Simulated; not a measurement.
# Zr₄H: competing structures

The calculation used DFT PBE, scalar-relativistic, plane waves, PAW. Settings: cutoff 420 eV, Γ-centred meshes spaced at most about 0.3 Å⁻¹, and about 0.25 Å⁻¹ or finer for metals (2π included), Gaussian smearing. No spin polarisation.

Energies over the elements count from the elements' standard structures at the same level (H₂ as a molecule), with no fitted energy shifts.

These are static total energies at zero pressure. The comparison covers the computed candidates alone. For metals, differences of a few meV/atom aren't resolved. With hydrogen, zero-point motion can shift formation energies by some tens of meV/atom.

Invented guesses were relaxed alike, and ends that match in structure were merged. ΔE counts from the first row. Coordination counts Zr atoms around H (those within 1.25 times the shortest such distance or 1.15 times the sum of covalent radii, 1.27 where that leaves under three; a plus sign parts nearer from farther groups; the shortest distance is added where it exceeds 1.18 times the sum of covalent radii; a slash parts the counts of unlike sites). The ends were matched against large subsets of the Crystallography Open Database and the Materials Project, so a missing match doesn't prove that a structure is unreported.

| # | reached from | type and space group | atoms | Å³/atom | coordination | ΔE (meV/atom) | gap on mesh (eV) | in databases | checks |
| --- | --- | --- | --- | --- | --- | --- | --- | --- | --- |
| 1 | a relaxed cell, shaken at random and relaxed again | Amm2 (No. 38) | 10 | 19.1 | H 4/4+2 | 0 | 0.00 | no match | - |
| 2 | Fe4N type (Pm-3m) | Pm-3m (No. 221) | 5 | 18.8 | H 6 | 0 | 0.00 | no match | no imaginary mode on a 2×2×2 q mesh |
| 3 | SiF4 type (I-43m) | I-43m (No. 217) | 5 | 20.6 | H 4 | 412 | 0.00 | no match | - |
| 4 | random cell | P4/m (No. 83) | 5 | 19.8 | H 8 | 527 | 0.00 | no match | - |
| 5 | MnGa4 type (Im-3m) | Im-3m (No. 229) | 5 | 19.8 | H 8 | 712 | 0.00 | no match | - |
| 6 | SrAl4 type (I4/mmm) | I4/mmm (No. 139) | 5 | 22.2 | H 8 from 3.0 Å | 1073 | 0.00 | no match | - |
| 7 | random cell | P6/mmm (No. 191) | 5 | 24.6 | H 12 from 3.2 Å | 1465 | 0.00 | no match | - |

The first two are tied within the noise. The first: Space group Amm2 (No. 38), orthorhombic, a = 6.656 Å, b = 7.811 Å, c = 7.347 Å. Zr on its first site is surrounded by 1 H at 2.20 Å, 11 Zr at 3.14–3.42 Å and 2 Zr at 3.71 Å; Zr on its second site has 1 H at 2.03 Å, 11 Zr at 3.11–3.50 Å, 1 H at 3.40 Å and 2 Zr at 3.70 Å; Zr on its third site is surrounded by 1 H at 2.46 Å, 10 Zr at 3.11–3.24 Å, 1 H at 3.45 Å and 1 Zr at 3.51 Å; Zr on its fourth site is surrounded by 1 H at 2.03 Å, 1 H at 2.18 Å, 10 Zr at 3.14–3.24 Å and 1 Zr at 3.45 Å; around H on its first site lie 4 Zr at 2.03 Å; 1 more site not described. Its energy over the elements is −0.10 eV/atom. It lies below the elements, which doesn't yet make it stable against other compounds or structures. An observed structure of this formula, if there is one, may be missing.

```cif
data_structure
_symmetry_space_group_name_H-M 'P 1'
_symmetry_Int_Tables_number 1
_cell_length_a 6.6564
_cell_length_b 5.3617
_cell_length_c 5.3617
_cell_angle_alpha 93.507
_cell_angle_beta 90.000
_cell_angle_gamma 90.000
_cell_volume 191.00
loop_
_atom_site_label
_atom_site_type_symbol
_atom_site_fract_x
_atom_site_fract_y
_atom_site_fract_z
_atom_site_occupancy
Zr1 Zr 0.50000 0.16937 0.60674 1
Zr2 Zr 0.00000 0.60847 0.16083 1
Zr3 Zr 0.23664 0.10824 0.10824 1
Zr4 Zr 0.74092 0.67181 0.67181 1
Zr5 Zr 0.50000 0.60674 0.16937 1
Zr6 Zr 0.00000 0.16083 0.60847 1
Zr7 Zr 0.25908 0.67181 0.67181 1
Zr8 Zr 0.76336 0.10824 0.10824 1
H1 H 0.00000 0.52637 0.52637 1
H2 H 0.50000 0.87365 0.87365 1
```

The second: Space group Pm-3m (No. 221), cubic, a = 4.549 Å. Zr on a site of symmetry 4/mmm has 2 H at 2.27 Å and 12 Zr at 3.22 Å; Zr on a site of symmetry m-3m has 12 Zr at 3.22 Å; H is surrounded by 6 Zr at 2.27 Å. Counting Zr atoms around H, the first has H 4/4+2 and the second has H 6. Shaken at random and relaxed again, row 5 falls into row 1, 0.71 eV/atom lower, so it is a saddle point or a shallow minimum. Cells without such a test can be saddle points.
